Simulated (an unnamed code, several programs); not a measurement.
LaBi built on the CsCl prototype, relaxed with PBE in the unnamed code (plane waves, PAW): the symmetry is Pm-3m (No. 221, cubic); a = 4.052 Å in the conventional setting, 33.27 Å³ an atom. Around La lie 8 Bi at 3.51 Å; around Bi lie 8 La at 3.51 Å. The cell was then scaled with its shape and fractional coordinates held. Values at 0 K without nuclear motion; spin polarisation is off, and the phase may be a hypothetical one.

```
V (Å³/atom)  E (meV/atom)
     31.274         20.06
     32.272          4.68
     33.270          0.00
     35.267         16.90
```

(1) Pass a cubic E = c₀ + c₁u + c₂u² + c₃u³, with u = V − 33.021 Å³, through these points.

(2) Where is the minimum, and what bulk modulus follows?

(3) Predict the energy and the pressure at the withheld volume, 34.268 Å³.

Results:

(1) c₀ = 0.25, c₁ = -2.172, c₂ = 4.820, c₃ = -0.2455 (meV and Å³).

(2) dE/du = 0 at u = +0.229, so V₀ = 33.25 Å³. B = V₀ d²E/dV² = 33.25 × (2c₂ + 6c₃u) = 33.25 × 9.302 = 309 meV/Å³, and 1 meV/Å³ is 0.16022 GPa: 50 GPa. A third-order Birch-Murnaghan fit to all five points gives 33.25 Å³ and 49 GPa.

(3) With u = +1.247: E ≈ 4.56 meV and P = −dE/dV ≈ -1.39 GPa. The run gives 4.51 meV and, from its stress, -1.39 GPa.

Cost: 5 of the runs behind this (PBE single point; inputs of 2 atoms) took 0.72 to 0.86 s of wall time each (median 0.77 s), on 2 threads of Arm Neoverse V2. Launch command: `dft run input.yaml --threads 2 --pin off --max-ram 2764MiB --backend cpu --events-out ev --progress --plain --runs-dir out`. The hosts were shared with other jobs. The unnamed code was a development build.
